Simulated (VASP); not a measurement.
The system is CrBr2.

```
Cr Br
1.0
     3.93460    0.00000    0.00000
    -1.96730    3.40746    0.00000
     0.00000    0.00000    6.34732
Cr Br
1 2
Direct
  0.00000 0.00000 0.00000
  0.33333 0.66667 0.25200
  0.66667 0.33333 0.74800
```

Measurements of this composition are mostly on another form, of space group No. 12.

Base run:

- Program: VASP 6.6.1
- Functional: r2SCAN
- Potentials or basis: VASP PAW PBE potentials, release 64 (Cr_pv, Br)
- Cutoff: 520 eV
- k mesh: 6 × 6 × 3
- Occupations: gaussian, width 0.05 eV
- Spin: collinear spin, ferromagnetic start
- Starting moments: [3.0, 0.0, 0.0] μB
- Fixed moment: 3 μB

Its results: pressure -7.1 GPa; site moments Cr +2.93; Br -0.05 μB; largest force 1.247 eV/Å.

Question: The run is repeated on the same cell with these changes: fixed moment from 3 μB to 0 μB; hubbard terms from none to Cr d U = 8 eV. What comes out?

Answer: Pressure -2.8 GPa; site moments Cr -0.20; Br +0.09 μB; largest force 0.643 eV/Å.

Caveats: the PAW data sets were made with another functional, which shifts forces and pressure a little; the total moment is fixed, so each spin has its own Fermi level; the moment is held away from its start (some runs).

Wall time of the runs with 3 atoms in the input: r2SCAN single point, 2.3 min; r2SCAN+U single point, 4.8 min. They ran on one MPI rank of Intel Xeon 6975P-C (Granite Rapids). Launch command: `mpirun -np 1 vasp_std > vasp.out`. The times give a sense of scale, and aren't a controlled comparison. The hosts were shared, so the times are rough.
